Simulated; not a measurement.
# Transmission past a defect: Rh wire of staggered 3-rings, O in place of one Rh

Aim: how much does this defect scatter, and at which energies?

Main program and level: unnamed code; DFT PBE, plane waves, PAW; relaxation of a wire's period, in the first sound run; inputs show where later runs differ.

Most raw output is cut from this account.

## Step 1: Set-up

The cell holds 6 atoms: 6 Rh. Its edges and angles: a = 9.865 Å, b = 9.454 Å, c = 4.441 Å, α = 90.0°, β = 90.0°, γ = 90.0°. Vacuum lies along a and b. The structure's axis is c.

## Step 2: The relaxed wire

Band widths follow the bond lengths, so the wire is relaxed first. The atoms and the third cell vector are free; the box across stays fixed as vacuum. Moments are seeded so that a magnetic state can form if it lies lower. A Fermi-Dirac smearing is set since the result may be a metal. The pressure printed is a third of the stress's trace over the whole box, vacuum included; only the stress along the axis is relaxed.

Input file input.yaml:

```yaml
crystal:
  lattice:
    - [9.865, 0.0, 0.0]
    - [0.0, 9.454, 0.0]
    - [0.0, 0.0, 4.441479114]
  atoms:
    - { symbol: Rh, position: [0.422317239, 0.640369642, 0.0], spin: 0.8 }
    - { symbol: Rh, position: [0.422317239, 0.359636133, 0.0], spin: 0.8 }
    - { symbol: Rh, position: [0.655310519, 0.500002887, 0.0], spin: 0.8 }
    - { symbol: Rh, position: [0.344652813, 0.500002887, 0.5], spin: 0.8 }
    - { symbol: Rh, position: [0.577646092, 0.640369642, 0.5], spin: 0.8 }
    - { symbol: Rh, position: [0.577646092, 0.359636133, 0.5], spin: 0.8 }
magnetization:
  spin_polarized: true
kpoints:
  mp_grid: { grid: [1, 1, 19] }
scf:
  occupations: { method: fermi_dirac, width: 0.05 }
hamiltonian:
  xc: pbe
relax:
  cell: { fix: [a, b, alpha, beta, gamma] }
  max_steps: 60
```

Launch:

```console
dft run input.yaml --threads 8 --pin off --max-ram 16384MiB --backend cpu --events-out ev --progress --plain --runs-dir out
```

Elapsed: 85 s, on 8 threads of Arm Neoverse V2, shared host; peak memory 1.6 GiB.

Step by step:

```
step  energy less that of the first step (eV)  largest force component (eV/Å)  pressure (GPa)  volume (Å³)
   1                                   0.0000                          0.9479           -2.35       414.23
   2                                  -0.2678                          0.1823            1.00       394.04
   3                                  -0.3410                          0.4888           -0.32       402.64
   4                                  -0.4163                          0.2788           -0.68       418.23
   5                                  -0.4383                          0.1535           -0.19       413.14
   6                                  -0.4449                          0.1704           -0.16       413.57
   7                                  -0.4759                          0.3125            0.12       412.70
   8                                  -0.6017                          0.4146            0.14       411.34
   9                                  -0.6619                          0.3686            0.26       409.51
  10                                  -0.6715                          0.0595           -0.03       410.24
  11                                  -0.6718                          0.0029            0.00       410.37
 12*                                  -0.6712                          0.0031            0.00       410.37
```

Relaxation steps marked * repeat the geometry before them on a plane-wave basis chosen anew for their cell, so energy and pressure can jump there.

Forces are held to the 8 operations that the run works with; a distortion that breaks them can't arise in this run.

```
cell as run  before  after  change
      c (Å)   4.441  4.400  -0.9 %
```

The atoms that moved most (Å, along periodic axes as changes of fractional coordinates times the final cell, across vacuum about the mean position):

```
atom      dx      dy     dz  length
 Rh3  -0.269   0.000  0.000   0.269
 Rh4   0.269   0.000  0.000   0.269
 Rh5   0.138  -0.094  0.000   0.167
 Rh6   0.138   0.094  0.000   0.167
 Rh1  -0.138  -0.094  0.000   0.167
 Rh2  -0.138   0.094  0.000   0.167
```

The relaxed structure:

```cif
data_structure
_symmetry_space_group_name_H-M 'P 1'
_symmetry_Int_Tables_number 1
_cell_length_a 9.8650
_cell_length_b 9.4540
_cell_length_c 4.4001
_cell_angle_alpha 90.000
_cell_angle_beta 90.000
_cell_angle_gamma 90.000
_cell_volume 410.37
loop_
_atom_site_label
_atom_site_type_symbol
_atom_site_fract_x
_atom_site_fract_y
_atom_site_fract_z
_atom_site_occupancy
Rh1 Rh 0.40829 0.63047 0.00000 1
Rh2 Rh 0.40829 0.36953 0.00000 1
Rh3 Rh 0.62802 0.50000 0.00000 1
Rh4 Rh 0.37194 0.50000 0.50000 1
Rh5 Rh 0.59168 0.63047 0.50000 1
Rh6 Rh 0.59168 0.36953 0.50000 1
```

Numbers from this step:

- energy at zero smearing: -38406.6566 eV
- cell length along the wire: 4.400 Å

The cell's length comes to 4.400 Å with no moment.

## Step 3: Bands of the perfect wire

This step: DFT PBE, plane waves, PAW; channels and complex bands of a perfect wire.

At the relaxed period the Bloch states of the perfect wire are found at each energy: those that move forward count the open channels, and those that decay describe how a disturbance dies away inside the wire itself. An energy step of 0.035 eV is under the 0.039 eV that the program asks for its thermal average at 300 K.

Input file input.yaml:

```yaml
crystal:
  lattice:
    - [9.865, 0.0, 0.0]
    - [0.0, 9.454, 0.0]
    - [0.0, 0.0, 4.4001493138]
  atoms:
    - { symbol: Rh, position: [0.408285274, 0.63047376, 0.0] }
    - { symbol: Rh, position: [0.408285274, 0.36952624, 0.0] }
    - { symbol: Rh, position: [0.628024578, 0.5, 0.0] }
    - { symbol: Rh, position: [0.371938753, 0.5, 0.5] }
    - { symbol: Rh, position: [0.591678057, 0.63047376, 0.5] }
    - { symbol: Rh, position: [0.591678057, 0.36952624, 0.5] }
kpoints:
  mp_grid: { grid: [1, 1, 19] }
scf:
  occupations: { method: fermi_dirac, width: 0.05 }
hamiltonian:
  xc: pbe
output:
  transmission:
    e_range: [-1.26, 1.26]
    de: 0.035
    kmesh: [1, 1]
    reduced_basis: true
    leads: [[0, 0]]
basis:
  ecutwfc: "350 eV"
```

It took 56 s on 8 threads; peak memory 2 GiB; 5.3 min of CPU time.

Numbers from this step:

```
energy at zero smearing                                  : -38406.5958 eV
channels at the energy nearest the Fermi level, one spin : 2
conductance of the lead as this run defines it           : 2.089 G₀
band gap                                                 : 0 eV
```

Open channels of the lead, one spin against energy, zero at the Fermi level:

```
energy (eV)  open channels of the lead, one spin
      -1.26                                    4
      -1.19                                    4
      -1.12                                    4
      -1.05                                    4
      -0.98                                    2
      -0.91                                    4
      -0.84                                    6
      -0.77                                    8
      -0.70                                    8
      -0.63                                   12
      -0.59                                   10
      -0.53                                    5
      -0.46                                    3
      -0.39                                    3
      -0.32                                    3
      -0.24                                    3
      -0.17                                    3
      -0.10                                    3
      -0.04                                    2
       0.00                                    2
       0.04                                    2
       0.10                                    3
       0.17                                    3
       0.24                                    4
       0.32                                    4
       0.39                                    4
       0.46                                    6
       0.53                                    8
       0.59                                    4
       0.63                                    2
       0.70                                    4
       0.77                                    4
       0.84                                    4
       0.91                                    4
       0.98                                    3
       1.05                                    3
       1.12                                    1
       1.19                                    3
       1.26                                    3
```

The slowest values at each energy, most degenerate partners merged, listed up to 1.5 1/Å. Im kz of the slowest decaying states against energy, zero at the Fermi level:

```
energy (eV)  decay 1 (Å⁻¹)  decay 2 (Å⁻¹)  decay 3 (Å⁻¹)  decay 4 (Å⁻¹)
      -1.26         0.0655          0.104          0.108          0.195
      -1.16         0.0711          0.108          0.109          0.189
      -1.05         0.0910         0.0958          0.111          0.180
      -0.94         0.0426         0.0432         0.0934          0.112
      -0.84         0.0584          0.103          0.143          0.512
      -0.77         0.0854          0.119          0.469          0.658
      -0.67         0.0344         0.0361          0.384          0.590
      -0.56         0.0386         0.0547         0.0820         0.0891
      -0.46         0.0426         0.0488         0.0779         0.0971
      -0.35         0.0851          0.132          0.148          0.169
      -0.24          0.109          0.152          0.161          0.209
      -0.14          0.121          0.164          0.222          0.229
      -0.04         0.0764          0.124          0.168          0.207
       0.00         0.0685          0.124          0.168          0.193
       0.04         0.0509          0.123          0.167          0.173
       0.14         0.0807          0.117          0.153          0.158
       0.24          0.103          0.107          0.135          0.276
       0.35         0.0658         0.0699          0.103          0.274
       0.46         0.0707          0.262          0.360          0.514
       0.56         0.0907          0.245          0.519          0.527
       0.67          0.118          0.217          0.278          0.540
       0.77          0.205          0.270          0.307          0.551
       0.84          0.245          0.297          0.323          0.558
       0.94          0.294          0.330          0.343          0.569
       1.05          0.177          0.334          0.358          0.361
       1.16          0.253          0.369          0.376          0.383
       1.26          0.309          0.389          0.399          0.406
```

By hand: the program gives 1.7353 × 10^14 S/m² over the cell's cross-section of 93.26 Å² = 9.326 × 10^-19 m², so one cell conducts 1.618 × 10^-4 S. Divided by G0 = 2e²/h = 7.748 × 10^-5 S this is 2.09 G0, a resistance of 6.18 kΩ.

At the computed energy nearest the Fermi level there are 2 channels a spin, and the thermal average gives 2.09 G₀.

## Step 4: Relaxation of the scattering region

This step: DFT PBE, plane waves, PAW; relaxation of a junction in a wire, ends held.

System of this step: Rh wire of staggered 3-rings, O in place of one Rh. The cell holds 42 atoms: 41 Rh and 1 O. Cell: a = 9.865 Å, b = 9.454 Å, c = 30.801 Å, α = 90.0°, β = 90.0°, γ = 90.0°. Regions: held atoms, 24 atoms (24 Rh); free atoms, 18 atoms (17 Rh and 1 O). Vacuum lies along a and b. The structure's axis is c.

18 atoms at the defect are free to relax, while 24 stay where the perfect wire has them, so that the ends still repeat as a lead. The cutoff is set under the files' recommended one to save time.

Input file input.yaml:

```yaml
crystal:
  lattice:
    - [9.865, 0.0, 0.0]
    - [0.0, 9.454, 0.0]
    - [0.0, 0.0, 30.8010451963]
  atoms:
    - { symbol: Rh, position: [0.408285274, 0.63047376, 0.0] }
    - { symbol: Rh, position: [0.408285274, 0.36952624, 0.0] }
    - { symbol: Rh, position: [0.628024578, 0.5, 0.0] }
    - { symbol: Rh, position: [0.371938753, 0.5, 0.071428571] }
    - { symbol: Rh, position: [0.591678057, 0.63047376, 0.071428571] }
    - { symbol: Rh, position: [0.591678057, 0.36952624, 0.071428571] }
    - { symbol: Rh, position: [0.408285274, 0.63047376, 0.142857143] }
    - { symbol: Rh, position: [0.408285274, 0.36952624, 0.142857143] }
[... 30 atom lines left out ...]
    - { symbol: Rh, position: [0.628024578, 0.5, 0.857142857] }
    - { symbol: Rh, position: [0.371938753, 0.5, 0.928571429] }
    - { symbol: Rh, position: [0.591678057, 0.63047376, 0.928571429] }
    - { symbol: Rh, position: [0.591678057, 0.36952624, 0.928571429] }
magnetization:
  spin_polarized: true
kpoints:
  mp_grid: { grid: [1, 1, 1] }
scf:
  occupations: { method: fermi_dirac, width: 0.1 }
hamiltonian:
  xc: pbe
relax:
  constraints:
    - { sites: [0, 1, 2, 3, 4, 5, 6, 7, 8, 9, 10, 11, 30, 31, 32, 33, 34, 35, 36, 37, 38, 39, 40, 41] }
  f_tol: 0.06
  max_steps: 35
basis:
  ecutwfc: "350 eV"
```

It took 20 min on 8 threads; peak memory 4.6 GiB.

Relaxation path (22 of 25):

```
step  energy less that of the first step (eV)  largest force component (eV/Å)
   1                                   0.0000                          1.6170
   2                                  -0.5185                          1.5596
   3                                  -0.9834                          1.2311
   4                                  -1.1272                          2.8942
   6                                  -1.6723                          0.6849
   7                                  -1.9167                          0.8372
   8                                  -2.1252                          1.0592
   9                                  -2.1780                          0.7829
  10                                  -2.2217                          0.2247
  11                                  -2.3152                          0.2945
  12                                  -2.3256                          0.2199
  14                                  -2.3552                          0.0600
  15                                  -2.3670                          0.1399
  16                                  -2.3739                          0.1103
  17                                  -2.3854                          0.1016
  18                                  -2.4168                          0.1735
  19                                  -2.4604                          0.4202
  20                                  -2.4904                          0.5038
  22                                  -2.5389                          0.1832
  23                                  -2.5445                          0.0667
  24                                  -2.5143                          0.2198
  25                                  -2.5492                          0.0348
```

Relaxation step 24 was tried and not accepted.

The atoms that moved most (Å):

```
atom      dx      dy      dz  length
 O19  -0.782  -1.936  -0.029   2.088
Rh20   1.108  -0.008  -0.019   1.108
Rh21   0.448   0.611   0.012   0.758
Rh22   0.037  -0.373  -0.236   0.443
Rh16   0.019  -0.377   0.179   0.418
Rh25  -0.216  -0.188  -0.248   0.378
Rh27   0.031   0.360  -0.035   0.363
Rh18   0.136  -0.259  -0.215   0.363
```

This step gave:

| Item | Value |
| --- | --- |
| energy at zero smearing | -263010.7179 eV |
| total moment | 1.219 μB |
| absolute moment | 5.113 μB |

Site moment by element, in μB:

```
element  atoms   mean  spread (r.m.s.)   least  largest
     Rh     41  0.025            0.134  -0.193    0.395
      O      1  0.004            0.000   0.004    0.004
```

The atoms farthest from the mean of their element:

```
atom        x, y, z (Å)  site moment (μB)
Rh24  6.06, 3.41, 15.57             0.395
Rh18  5.97, 3.23, 10.78             0.386
Rh23  5.63, 5.95, 15.33             0.261
Rh25  3.81, 5.77, 17.35            -0.193
Rh13   3.92, 5.77, 8.99            -0.188
Rh17  5.72, 5.80, 11.02             0.237
Rh26  4.32, 3.38, 17.52            -0.181
Rh27  6.23, 5.09, 17.57            -0.166
```

The largest force component on a free atom ends at 0.035 eV/Å, under the limit of 0.06. O ends nearest to Rh at 1.97 Å, Rh at 2.07 Å and Rh at 2.07 Å. 2 atoms of the wire itself, hydrogen apart, moved by over 0.45 Å, up to 1.11 Å.

(Part 1 of 2 ends here.)

[Logs are printed without paths, hosts, clocks, repeated set-up lines and the standing remarks that a program may print on its own settings, such as how far it seeks lower states.]

[Hosts, paths, dates, database ids (printed as entryN), source tags and the programs' standing remarks are cut or masked in the printed files.]
